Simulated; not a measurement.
This Te structure is the end of a relaxation. The cell was found from a structure generator's guess, not taken from experiment.

Method: DFT PBE+D3(BJ), scalar-relativistic, plane waves, PAW. Cutoff 420 eV, Γ-centred mesh, Gaussian smearing, no spin polarisation.

```
CELL_PARAMETERS angstrom
1.56158 -3.17442 0.00000
1.56158 3.17442 0.00000
0.00000 0.00000 3.04331
ATOMIC_POSITIONS crystal
Te 0.00000 0.00000 0.00000
```

Energies count from the standard state of Te at the same level.

Question: Find its symmetry and describe it.

Answer: Cmmm (No. 65). Conventional cell: a = 3.123 Å, b = 6.349 Å, c = 3.043 Å. Around Te lie 4 Te at 3.04–3.12 Å and 4 Te at 3.54 Å.

Question: How far does it lie from the standard state of Te?

Answer: +0.15 eV/atom. It lies above the standard state, so it could only be metastable.

Question: Is it a metal?

Answer: Yes, bands cross the Fermi level on the 20×20×18 mesh.

The last run used a 20×20×18 mesh (in the run's order of axes) for its 1-atom cell and Gaussian smearing of 0.10 eV. These runs have no spin–orbit coupling, which can matter for Te. A structure relaxed within its symmetry needn't be a true minimum.

Wall-clock times, where recorded: PBE+D3(BJ) single point, 1.2 s; PBE+D3(BJ) cell relaxation (3 runs), 11 s to 4 min each. They ran on one thread of Intel Xeon at 2.7 GHz. Each time covers all that its run computed. The hosts were shared with other jobs. The program was a development build.
